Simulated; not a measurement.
Level of theory: DFT PBE, scalar-relativistic, plane waves, PAW. All cells share a 420 eV cutoff and Γ-centred k meshes spaced at most about 0.3 Å⁻¹ (about 0.25 or finer for metals, 2π included). No spin polarisation.

Temperature and zero-point effects are left out.

Compare these two cells of Zn3SnO, each relaxed at this level.

A.

```cif
data_structure
_symmetry_space_group_name_H-M 'Pm'
_symmetry_Int_Tables_number 6
_cell_length_a 4.8879
_cell_length_b 3.2019
_cell_length_c 5.6053
_cell_angle_alpha 90.000
_cell_angle_beta 93.276
_cell_angle_gamma 90.000
_cell_volume 87.59
loop_
_atom_site_label
_atom_site_type_symbol
_atom_site_symmetry_multiplicity
_atom_site_Wyckoff_symbol
_atom_site_fract_x
_atom_site_fract_y
_atom_site_fract_z
_atom_site_occupancy
Zn1 Zn 1 b 0.30464 0.50000 0.51311 1
Zn2 Zn 1 a 0.62193 0.00000 0.94050 1
Zn3 Zn 1 a 0.89097 0.00000 0.40575 1
Sn1 Sn 1 b 0.11862 0.50000 0.00545 1
O1 O 1 a 0.55384 0.00000 0.57519 1
```

B.

```cif
data_structure
_symmetry_space_group_name_H-M 'P3m1'
_symmetry_Int_Tables_number 156
_cell_length_a 3.2517
_cell_length_b 3.2517
_cell_length_c 9.5228
_cell_angle_alpha 90.000
_cell_angle_beta 90.000
_cell_angle_gamma 120.000
_cell_volume 87.20
loop_
_atom_site_label
_atom_site_type_symbol
_atom_site_symmetry_multiplicity
_atom_site_Wyckoff_symbol
_atom_site_fract_x
_atom_site_fract_y
_atom_site_fract_z
_atom_site_occupancy
Zn1 Zn 1 a 0.00000 0.00000 0.21647 1
Zn2 Zn 1 b 0.33333 0.66667 0.92730 1
Zn3 Zn 1 c 0.66667 0.33333 0.71208 1
Sn1 Sn 1 b 0.33333 0.66667 0.45090 1
O1 O 1 a 0.00000 0.00000 0.01325 1
```

Question: Which would you expect to be lower, and how large is the difference?

Answer: A is lower, by 8 meV/atom. A has space group Pm (No. 6), 17.5 Å³/atom and no gap on its mesh; B has space group P3m1 (No. 156), 17.4 Å³/atom and no gap. In A, Zn on its first site is surrounded by 2 O at 2.03 Å, 2 Zn at 2.62 Å and 2 Sn at 2.94–2.95 Å; Sn has 8 Zn at 2.91–3.02 Å and 2 Sn at 3.20 Å; O has 4 Zn at 1.95–2.06 Å; 2 more sites not described. In B, around Zn on its first site lie 1 O at 1.94 Å and 3 Sn at 2.92 Å; Sn is surrounded by 3 Zn at 2.92 Å, 3 Zn at 3.12 Å and 6 Sn at 3.25 Å; around O lie 4 Zn at 1.94–2.05 Å, 6 O at 3.25 Å and 3 Zn at 3.43 Å; 2 more sites not described. Both come from invented guesses.

The k mesh leaves some 4 meV/atom of noise in the energy of each metallic cell. Cells relaxed within their symmetry can be saddle points.
